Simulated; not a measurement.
Method: PBEsol, scalar-relativistic; no spin polarisation; PAW, 420 eV, 12×12×12 k-mesh, Gaussian smearing of 0.05 eV; PAW files: the program's generated set soft_2.

A crystal of composition XC2, relaxed at this level of theory, gives this pattern between 10° and 80°.

Cu Kα1 powder pattern (kinematic, no thermal factors).
```csv
2θ (°),relative intensity
26.65,100
27.31,36
32.51,55
42.96,41
46.64,19
47.87,30
54.52,30
54.89,20
56.35,3
66.58,8
68.09,6
69.05,19
74.51,6
74.83,8
76.07,6
76.99,8
77.50,8
```

Question: Which lattice and cell does the pattern come from?

Answer: Tetragonal, space group I4/mmm (No. 139), a = 3.892 Å, b = 3.892 Å, c = 6.526 Å, α = 90.00°, β = 90.00°, γ = 90.00°. The line positions fix the lattice at most, not the space group, and lines under 1 % of the strongest aren't listed; this is the group of the computed cell.

The calculation on XC2, where X is one element, gave:

```
Band gap                                              : zero (metallic)
Density of states at the Fermi level                  : 0.33 states/(eV·atom)
f electrons (orthogonalised atomic orbitals)          : X 0.23
Formation energy from the elements (0 K, uncorrected) : -0.12 eV/atom
Bulk modulus (Birch–Murnaghan)                        : 98 GPa
Pressure derivative B0′                               : 4.6
```

Sites: X on 2a, C on 4e.

Question: Which element is X?
A. Ba
B. La
C. Pr
D. Cs

Answer: B. X is La, so the compound is LaC2.

The start was a prototype's sites filled with these elements; the Crystallography Open Database holds the compound in this structure.

Scalar-relativistic only: spin–orbit splittings of the heavy atoms' levels are missing. The cell is a metal with an odd number of electrons, and spin polarisation wasn't tried.

Wall time of the runs with 3 atoms in the input, where recorded: PBEsol single point, 13 s; PBEsol fixed-volume relaxation (4 runs), 17 to 19 s each. They ran on 4 threads (processor not recorded). This isn't a like-for-like benchmark. The program was a development build.
